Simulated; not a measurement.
## Calculated XPS core lines for Cs2MoS4

Cell: an entry of the Crystallography Open Database (COD), its atoms then relaxed with PBE in this cell; a hole's nearest image is 7.2 Å away.

Space group Pnma (No. 62); a = 10.0479, b = 7.2463, c = 12.7830 Å.

```csv
site,Wyckoff,site symmetry,x,y,z
Cs1,4c,.m.,0.4650,0.2500,0.3314
Cs5,4c,.m.,0.1569,0.2500,0.6021
Mo9,4c,.m.,0.7473,0.2500,0.5791
S13,4c,.m.,0.5308,0.2500,0.6053
S17,8d,1,0.8355,0.0039,0.6505
S25,4c,.m.,0.7924,0.2500,0.4111
```

One atom of each set is listed.

All values are calculated (DFT, PBE, plane waves and PAW, scalar-relativistic, 420 eV cutoff, Γ-centred 2×3×2 k-points, fixed occupations), not measured.

Each value is a total-energy difference between the cell with one core hole and the ground state (ΔSCF), the electron removed. The valence electrons get no spin in the cell with the hole, so they can't polarise against the unpaired core electron; that puts absolute values high, by some tenths of an eV and in some cases by about 1 eV. These are bare differences without image correction or alignment, so only shifts between sites of one element carry meaning.

Ground-state potentials at the Cs nuclei, against atom 1:

```
atom                                                         first shell  ΔV (V)
   1                                                  9 S at 3.44–3.71 Å    0.00
   5  11 S at 3.66–4.40 Å; also 4 Mo at 4.13–4.41 Å, 3 Cs at 4.64–4.82 Å    0.31
```

(1) The potential gives the initial-state shift. What are the full Cs 3d shifts against atom 1, with the screening of the hole?

Shifts between sites are good to a few tenths of an eV; absolute PBE values can be off by an eV or more, and the 3d and 4f lines of heavy atoms by several eV. Multiplets, satellites and widths aren't calculated.

Results:

(1) atom 5: 0.44 eV (final-state part 0.13 eV).

Run time: the run behind this (28 atoms in its input) needed 3.2 min on 4 threads of Intel Xeon Platinum 8488C (Sapphire Rapids), with a peak memory of 3.3 GiB. Command: `dft run input.yaml --threads 4 --pin off --max-ram 8192MiB --backend cpu --events-out ev --progress --plain --runs-dir out`. The host was shared, so the time is rough. The program was a development build.
